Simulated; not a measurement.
An input:

```yaml
crystal:
  lattice:
    - [3.1047278578, 0.0, 0.0]
    - [-1.5523639289, 2.6887731967, 0.0]
    - [0.0, 0.0, 5.065022717]
  atoms:
    - { symbol: Li, position: [0.3333333333, 0.6666666667, 0.25] }
    - { symbol: Li, position: [0.6666666667, 0.3333333333, 0.75] }
hamiltonian:
  xc: revpbe
  pseudopotentials:
    kind: paw
    paw:
      Li: "pseudopotentials/Li.paw"
basis:
  ecutwfc: 420
  fft_grid_basis: typed
kpoints:
  mp_grid: { grid: [19, 19, 10], shift: [0, 0, 0] }
magnetization:
  spin_polarized: false
scf:
  occupations: { method: fermi_dirac, width: 0.1 }
```

Terminal output

```
Engine: dft, aarch64-unknown-linux-gnu
Pseudopotentials: kind: paw
Pseudopotential: Li, paw, valence charge 3, recommended cutoff 420 eV (normal) 
Functional definition: revPBE
  parameter kappa = 1.245
  parameter beta = 0.06672455060314922
  exchange = pbe_x(kappa = kappa, mu = beta*pi^2/3)
  correlation = pbe_c(beta = beta)
Crystal: 2 atoms, lattice volume = 42.282 Å³
Basis set: ecut = 420 eV, 833 PW (Γ)
Bands: 7, of which v1, the nominal top of the filled ones, is band 3 counted from 1 (2 counted from 0)
Symmetry: 24 space group operations
Space group: P63/mmc (ITA 194), of the structure as read, at distance tolerance 3.5e-5 Å
k-points: 240 of 3610
Non-local potential: Li, projectors of the file, l = 0: 3, l = 1: 2, l = 2: 1
PAW form: soft (Blöchl's): semilocal exchange-correlation on the pseudo side does not see the compensation charge
PAW one-centre angular grid: Li, 110 points (default); XC on 64 Gauss nodes
Initial density: superposition of atomic densities (neutral atoms: chi_scale 0, normalization atom), corrected by the library's trained network
Initial wavefunctions: pseudopotential atomic-orbital guess
Functional: x = revpbe(κ = 1.245, μ = 0.2195149727645171), c = pbe(β = 0.06672455060314922)
SCF iter   1: F=—  HF=-410.536793 eV  |F-HF|=—  |Δ(HF+E_count)|=         —  Δρ=1.15e-3  dr2=2.04e-4  ethr=1.77e-3  ⟨swp⟩=4.0  Hψ=11427  notcnv=0
SCF iter   2: F=—  HF=-410.536380 eV  |F-HF|=—  |Δ(HF+E_count)|=   4.13e-4  Δρ=5.66e-4  dr2=6.56e-5  ethr=3.40e-6  ⟨swp⟩=2.1  Hψ=4230  notcnv=0
SCF iter   3: F=—  HF=-410.536338 eV  |F-HF|=—  |Δ(HF+E_count)|=   4.14e-5  Δρ=7.79e-5  dr2=2.66e-6  ethr=1.09e-6  ⟨swp⟩=2.3  Hψ=2295  notcnv=0
iter 4 did not close the SCF: its close was put off for the readings that it lacked (scf_convergence_deferred on its scf_iter line)
SCF iter   4: F=-410.536340 eV  HF=-410.536340 eV  |F-HF|=4.44e-11  |Δ(HF+E_count)|=   1.65e-6  Δρ=1.21e-6  dr2=4.40e-10  ethr=4.43e-8  ⟨swp⟩=1.4  Hψ=1855  notcnv=0
iter 5 did not close the SCF: its close was put off for the readings that it lacked (scf_convergence_deferred on its scf_iter line)
SCF iter   5: F=-410.536340 eV  HF=-410.536340 eV  |F-HF|=4.58e-11  |Δ(HF+E_count)|=  7.01e-10  Δρ=3.28e-7  dr2=3.35e-11  ethr=7.34e-12  ⟨swp⟩=2.1  Hψ=2511  notcnv=0
SCF iter   6: F=-410.536340 eV  HF=-410.536340 eV  |F-HF|=5.68e-14  |Δ(HF+E_count)|=  4.98e-11  Δρ=7.59e-9  dr2=1.51e-14  ethr=1.00e-12  ⟨swp⟩=1.0  Hψ=4344  notcnv=0
SCF 1 converged in 6 iterations: F = -410.536340 eV  dr2 = 1.51e-14
SCF converged after 6 iterations
Free energy (F): -410.536340 eV
Harris-Foulkes:  -410.536340 eV  (|F-HF|=5.68e-14)
Internal energy: -410.504646 eV  (E = F + TS)
E sigma→0 (E₀):  -410.520493 eV
Entropy (-TS):   -0.031694 eV (-15.847 meV/atom)
Fermi energy:    0.952888 eV
--- Per-component energies (eV) ---
  E_band       = -183.807478
  E_kinetic    = 42.146296
  E_local      = -267.031506  (includes V_loc(G=0)·N_el)
  E_nonlocal   = -66.587019
  E_hartree    = 79.398156
  E_xc         = -20.157690
  E_vxc        = -25.780232  (∫ρ·V_xc dr)
  E_paw        = -42.907785  (= ΣΔE_a)
  E_vpaw       = -25.351347  (= ΣTr[D̂ρ^β])
  E_aug_tail   = 0.000019  (compensation charges beyond the density's cutoff)
  E_ewald      = -135.365115
  E_smearing   = -0.031694  (= −TS)
  E_closure    = 0.000000  (closes the sum)
  Σ components = -410.536340   (vs F -410.536340, Δ=0.00e0)
```

The run behind this (2 atoms in its input) took 1.6 s of wall time on 2 threads (processor not recorded). The program was a development build.
